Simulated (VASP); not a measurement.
The system is PtS.

```
CELL_PARAMETERS angstrom
0.00000 2.89541 2.89541
2.89541 0.00000 2.89541
2.89541 2.89541 0.00000
ATOMIC_POSITIONS crystal
Pt 0.00000 0.00000 0.00000
S 0.25000 0.25000 0.25000
```

The cell comes from a database or a generator and needn't be the stable form of this composition.

Program: VASP 6.6.1. Alike in all runs: task single point; cell as given; k mesh 6 × 6 × 6; cutoff (eV) 520; smearing gaussian 0.05 eV.

Task: Order these runs on this cell by their pressure, lowest first.
A. level LDA+U; potentials or basis VASP PAW LDA potentials, release 64 (Pt, S); spin collinear, ferromagnetic start; U Pt d U = 8 eV
B. level r2SCAN; potentials or basis VASP PAW PBE potentials, release 64 (Pt, S); spin collinear, random start
C. level r2SCAN+U; potentials or basis VASP PAW PBE potentials, release 64 (Pt, S); spin collinear, random start; U Pt d U = 8 eV

Result: A (-22.5 GPa), C (-19.1 GPa), B (-16.3 GPa).

Caveats: the PAW data sets were made with another functional, which shifts forces and pressure a little (some runs); so large a pressure means that the cell lies far from this level's equilibrium, or that cutoff or potentials fall short (some runs); the potentials were made for another functional, which shifts forces and pressure (some runs).

Not every run made on this cell is shown here.

Wall-clock times with 2 atoms in the input: LDA+U single point, 18 s; r2SCAN single point, 45 s; r2SCAN+U single point, 61 s. They ran on one MPI rank of Intel Xeon Platinum 8559C (Emerald Rapids). Launch command: `mpirun -np 1 vasp_std > vasp.out`. This isn't a like-for-like benchmark. The hosts were shared with other jobs.
